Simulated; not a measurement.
# In2SbAs: a single-point run

The task is a single-point run on In2SbAs. The structure is shown as the input types it. The cell is built on a prototype (ordering on zincblende) and needn't be the phase found in nature.

Program: an electronic-structure code. Level of theory: density functional or hybrid calculation with the settings of its input, plane waves (as first typed). These are calculated values, not measurements.

6 further runs of the same task are left out: 6 that didn't finish.

## Step 1: The system as given

Symmetry: P-4m2, No. 115, tetragonal system. The conventional cell has a = 4.482 Å, b = 4.482 Å, c = 6.333 Å, α = 90.00°, β = 90.00°, γ = 90.00°. As (site symmetry -4m2) is surrounded by 4 In at 2.68 Å. Around In (site symmetry 2mm) lie 2 As at 2.68 Å and 2 Sb at 2.81 Å. Sb (site symmetry -4m2) has 4 In at 2.81 Å as nearest neighbours.

As a file:

```
CELL_PARAMETERS angstrom
4.48242 0.00000 0.00000
0.00000 4.48242 0.00000
0.00000 0.00000 6.33312
ATOMIC_POSITIONS crystal
As 0.00000 0.00000 0.00000
In 0.00000 0.50000 0.76687
Sb 0.50000 0.50000 0.50000
In 0.50000 0.00000 0.23313
```

## Step 2: The calculation

Contents of input.yaml:

```yaml
crystal:
  lattice:
    - [4.4824182406, 0.0, 0.0]
    - [0.0, 4.4824182406, 0.0]
    - [0.0, 0.0, 6.3331213927]
  atoms:
    - { symbol: As, position: [0.0, 0.0, 0.0] }
    - { symbol: In, position: [0.0, 0.5, 0.7668656609] }
    - { symbol: Sb, position: [0.5, 0.5, 0.5] }
    - { symbol: In, position: [0.5, 0.0, 0.2331343391] }
kpoints:
  mp_grid: { grid: [4, 4, 4] }
hamiltonian:
  xc: pbe
scf:
  occupations: { method: gaussian, width: 1.5 }
  n_extra_bands: 5
output:
  forces: true
  stress: true
  eigenvalues: true
```

Run with:

```sh
$ dft run input.yaml --threads 4 --pin off --max-ram 3686MiB --backend cpu --events-out ev --progress --plain --runs-dir out
```

Q: Will this input give a usable result? If not, why, and what should change?

This run ends as converged. Convergence says nothing about whether the input makes sense.

Look at the input: scf.occupations.method is gaussian; scf.occupations.width is 1.5. A smearing this wide moves electrons out of filled levels into empty ones.

Run again and compare: set scf.occupations.method to fermi_dirac and scf.occupations.width to 0.02.

Timing: of two timed runs behind this (inputs of 4 atoms), the shorter took 1.8 s of wall time and the longer 2 s, on 4 threads of Arm Neoverse V2. Of these: PBE single point, 2 s. The hosts were shared, so the times are rough. The program was a development build.
